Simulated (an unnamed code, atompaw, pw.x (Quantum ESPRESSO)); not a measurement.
From atom to crystal: PAW (atompaw) potential for V (Z = 23)

| Item | Value |
| --- | --- |
| Element | vanadium |
| Generator | atompaw 4.2.0.5 |
| Type | PAW |
| Functional | PBE |
| Relativity | scalar-relativistic |
| Frozen core | [Ne] |
| Valence charge | 13 |
| Reference configuration | 3s2 3p6 3d3 4s2 4p0 |
| Partial waves | 3s (bound): rc 1.60 bohr; 4s (bound): rc 1.60 bohr; 3p (bound): rc 1.05 bohr; 4p (bound, empty): rc 1.60 bohr; 3d (bound): rc 1.60 bohr; 3d channel at 3.2 Ry: rc 1.60 bohr |
| Local potential | troulliermartins scheme with l = 3 at 0 Ry, radius 1.45 bohr |
| Core correction | smooth core density matched at 1.55 bohr |
| Augmentation charge | sinc compensation charge, radius 1.60 bohr; PAW radius 1.60 bohr; waves and projectors: custom rrkj vanderbiltortho |

Atomic tests: cutoffs needed: 70 Ry and 120 Ry (the cutoffs (Ry, on a coarse ladder) from which the occupation-weighted sum of valence levels, in a spherical-Bessel basis at the reference potential, stays within 10 and 1 mRy of its value at 400 Ry); ghost test: no extra level below or beside the all-electron valence levels (s, p, d, f tested) (spherical-Bessel basis up to 400 Ry, 20 bohr box); lowest eigenvalue of the overlap operator: 0.10 (s channel).

Crystal test: fcc V in pw.x 7.5, no spin, 15³ k-points, Fermi–Dirac smearing 0.01 Ry, cutoffs 145/900 Ry. The reference is all-electron LAPW (unnamed code) with the same functional, mesh and smearing; V0 and B0 come from Birch–Murnaghan fits to the pressures at five volumes. Errors are pseudo minus all-electron; Δ is the rms difference of the E(V) curves that follow from these fits, minima aligned, over ±6 % about the mean V0. Mesh and smearing are coarse, so the numbers serve the comparison and aren't converged zero-temperature values; the lattice is a test structure that the element need not adopt.

All-electron: a0 = 3.820 Å (V0 = 13.94 Å³/atom), B0 = 173.4 GPa.

Q: How far does the potential miss the all-electron equation of state?

A: mean pressure error (GPa): -0.66; a0 (Å): 3.816; a0 error (%): -0.13; B0 error (%): +0.1; Δ (meV/atom): 2.0.

```json
{"V (Å³/atom)": "13.271", "P all-electron (GPa)": "9.40", "P pseudo (GPa)": "8.62"}
{"V (Å³/atom)": "13.620", "P all-electron (GPa)": "4.23", "P pseudo (GPa)": "3.51"}
{"V (Å³/atom)": "13.969", "P all-electron (GPa)": "-0.35", "P pseudo (GPa)": "-1.00"}
{"V (Å³/atom)": "14.318", "P all-electron (GPa)": "-4.40", "P pseudo (GPa)": "-5.00"}
{"V (Å³/atom)": "14.667", "P all-electron (GPa)": "-7.98", "P pseudo (GPa)": "-8.53"}
```

Q: At the middle volume, how do free energy and pressure move when the wave cutoff is lowered (ecutrho held at 900 Ry)?

A:

| cutoff (Ry) | shift of F (meV/atom) | shift of P (GPa) |
| --- | --- | --- |
| 65 | +130.8 | -8.65 |
| 87 | +24.8 | -0.02 |
| 116 | +11.6 | -0.38 |

The run at the middle volume (120 k-points, 10 iterations) took about 45 s on one core of a shared host (Intel(R) Xeon(R) 6975P-C, 192 threads, 378 GiB, load 78).
